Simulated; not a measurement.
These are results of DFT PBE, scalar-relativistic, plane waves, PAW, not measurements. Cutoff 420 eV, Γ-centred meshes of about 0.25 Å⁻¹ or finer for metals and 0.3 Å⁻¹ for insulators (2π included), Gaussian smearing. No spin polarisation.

Relaxed forms of BeSe₂:

Cell 1.

```
CELL_PARAMETERS angstrom
-2.07657 4.55897 3.12987
2.07657 -4.55897 3.12987
2.07657 4.55897 -3.12987
ATOMIC_POSITIONS crystal
Be 0.25000 0.25000 0.00000
Be 0.75000 0.75000 0.00000
Se 0.10939 0.31923 0.42862
Se 0.60939 0.18077 0.79016
Se 0.39061 0.81923 0.20984
Se 0.89061 0.68077 0.57138
```

Cell 2.

```
CELL_PARAMETERS angstrom
3.69403 0.00000 0.00000
0.00000 3.69403 0.00000
0.00000 0.00000 11.47212
ATOMIC_POSITIONS crystal
Be 0.50000 0.50000 0.00000
Be 0.00000 0.00000 0.00000
Se 0.50000 0.00000 0.88383
Se 0.00000 0.50000 0.11617
Se 0.50000 0.50000 0.50000
Se 0.00000 0.00000 0.50000
```

Problem. Order them by Kohn–Sham gap, widest first, and say which is lowest in energy.

Solution. Gaps on the mesh: 0.69 eV for cell 1, none for cell 2. Lowest in energy is cell 2; cell 1 lies 30 meV/atom higher. The widest gap doesn't belong to the lowest form. Counting Se atoms around Be (those within 1.25 times the shortest such distance or 1.15 times the sum of covalent radii): cell 1 (Ibam, 19.8 Å³/atom) has Be 4 and Se–Se pairs (shortest 2.50 Å); cell 2 (P4/nmm, 26.1 Å³/atom) has Be 4 and Se–Se nets (shortest 2.61 Å).

Gaps are read on each cell's k mesh and can be smaller between its points; Kohn–Sham gaps at this level usually fall short of measured ones, and a small gap can close altogether. No dispersion correction is applied, so the spacing and binding between layers, chains or molecules are poorly described (Ibam, P4/nmm), and this can change margins and order among such cells. Cell 2 has imaginary phonons (to 230i cm⁻¹), so it is a saddle point at this level. With atoms moved at random, cell 1 came back. Some candidate types were left out of the draw beforehand, so a known form may be missing.

The gap follows how the selenium is reduced. In the Ibam form, Se–Se pairs act as Se₂²⁻ and balance Be²⁺, so the filled π* levels are separated from the empty σ* level. At 2.50 Å the pair is longer than a normal single bond, which lowers σ* and probably helps keep the gap small. The P4/nmm form instead divides into BeSe layers, already charge-balanced, and essentially neutral square nets of Se. With six valence electrons per atom, such a net has roughly half-filled in-plane p bands, hence the metallic state and a tendency to distort into shorter and longer contacts, as in the chains of elemental selenium. The imaginary modes probably reflect this instability; following them would lower the energy further and might open a gap, so metallicity shouldn't be assigned to the ground state. The separation into BeSe and Se motifs also hints at a preference for demixing over a true diselenide, but neither form has been compared in energy with zinc-blende BeSe plus elemental selenium.

Wall time of the runs, where recorded: PBE cell relaxation (2 runs, 6 atoms), 34 s to 2.1 min each on one thread; PBE phonon run, 6.7 min on 3 threads. They ran on AMD EPYC 7R43 (Zen 3). Launch command of the longest: `dft run input.yaml --threads 3 --pin off --max-ram 7680MiB --backend cpu --events-out ev --progress --plain --runs-dir out`. The times give a sense of scale, and aren't a controlled comparison. The hosts were shared with other jobs. The program was a development build.
